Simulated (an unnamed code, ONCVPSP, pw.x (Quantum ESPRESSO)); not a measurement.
# From atom to crystal: ONCV potential for lithium

* Element: Li (Z = 3)
* Generator: ONCVPSP 4.0.1.1 (patched build)
* Type: optimised norm-conserving Vanderbilt (ONCV)
* Functional: LDA (Perdew-Wang 92)
* Relativity: scalar-relativistic
* Frozen core: [He]
* Valence charge: 1
* Reference configuration: 2s1
* Partial waves: 2s: rc 2.40 bohr, ncon 4, nbas 7, qcut 3.2 1/bohr, 1 projector; p scattering state at 0.3 Ha: rc 2.25 bohr, ncon 5, nbas 9, qcut 4.1 1/bohr, 2 projectors, debl 3 Ha; d scattering state at 0.3 Ha: rc 2.30 bohr, ncon 3, nbas 6, qcut 4.1 1/bohr, 2 projectors, debl 0.9 Ha
* Local potential: polynomial inside 1.80 bohr (lpopt 3, dvloc0 1 Ha)
* Core correction: Teter function fitted to the true core (icmod 2), fcfact 0.2

Atomic tests: cutoffs needed: 2.5 Ha and 3.8 Ha (the cutoffs (Ha) at which the residual kinetic energy of the hardest occupied pseudo-wave falls to 1 and 0.1 mHa per electron) The cutoffs count occupied waves only; projector 2 of the p channel, the hardest unoccupied one, needs 23 Ha at the loose tolerance.; ghost test: no bound ghost flagged; no localised positive-energy state flagged; largest excitation error: +1.8 meV (all-electron minus pseudo) for 2s0 2p1, out of 2 test configurations.

Crystal test: fcc Li in pw.x 7.5, no spin, 13³ k-points, Fermi–Dirac smearing 0.01 Ry, cutoffs 50/200 Ry. The lattice is a test structure that the element need not adopt, and mesh and smearing are coarse.

pw.x input:

```
&control
  calculation='scf', prefix='x', pseudo_dir='./', outdir='./tmp', tstress=.true., disk_io='none'
/
&system
  ibrav=0, nat=1, ntyp=1, ecutwfc=50, ecutrho=200, nbnd=7,
  occupations='smearing', smearing='fd', degauss=0.01
/
&electrons
  conv_thr=1e-09, mixing_beta=0.4, electron_maxstep=70
/
ATOMIC_SPECIES
Li 1.0 Li.UPF
CELL_PARAMETERS angstrom
  0.00000000 2.12028713 2.12028713
  2.12028713 0.00000000 2.12028713
  2.12028713 2.12028713 0.00000000
ATOMIC_POSITIONS crystal
Li 0.0000 0.0000 0.0000
K_POINTS automatic
13 13 13 0 0 0
```

```bash
pw.x < Li.scf.in > Li.scf.out
```

Q: How does the run end?

A: It converges; the pressure is -0.31 GPa against -0.04 GPa from all-electron LAPW. This is a poor potential for the solid. The log shows:

```
Message from routine setup:
     using ibrav=0 with symmetry is DISCOURAGED, use correct ibrav instead
     lattice parameter (alat)  =       5.6664  a.u.
     unit-cell volume          =     128.6502 (a.u.)^3
     number of electrons       =         1.00
     number of Kohn-Sham states=            7
     kinetic-energy cutoff     =      50.0000  Ry
     charge density cutoff     =     200.0000  Ry
     scf convergence threshold =      1.0E-09
     Exchange-correlation= SLA  PW   NOGX NOGC
     number of k points=    84  Fermi-Dirac smearing, width (Ry)=  0.0100
     iteration #  1     ecut=    50.00 Ry     beta= 0.40
     total energy              =      -0.60659401 Ry
     estimated scf accuracy    <       0.00021552 Ry
     iteration #  2     ecut=    50.00 Ry     beta= 0.40
     total energy              =      -0.60659292 Ry
     estimated scf accuracy    <       0.00007774 Ry
     iteration #  3     ecut=    50.00 Ry     beta= 0.40
     the Fermi energy is     0.5474 ev
!    total energy              =      -0.60659298 Ry
     estimated scf accuracy    <          9.3E-10 Ry
     smearing contrib. (-TS)   =      -0.00227043 Ry
     The total energy is F=E-TS. E is the sum of the following terms:
     one-electron contribution =       0.42817855 Ry
     hartree contribution      =       0.00106311 Ry
     xc contribution           =      -0.46142364 Ry
     ewald contribution        =      -0.57214056 Ry
     convergence has been achieved in   3 iterations
          total   stress  (Ry/bohr**3)                   (kbar)     P=       -3.09
     Message from routine punch:
     Nothing written, as per user request (disk_io='none')
```

Cost: one of the runs behind this, made with ONCVPSP, took 3.2 s (wall time) on one thread of Arm Neoverse N1. The command was `oncvpsp.x < Li.dat > Li.out`. The machine was shared with other jobs, which can slow a run.
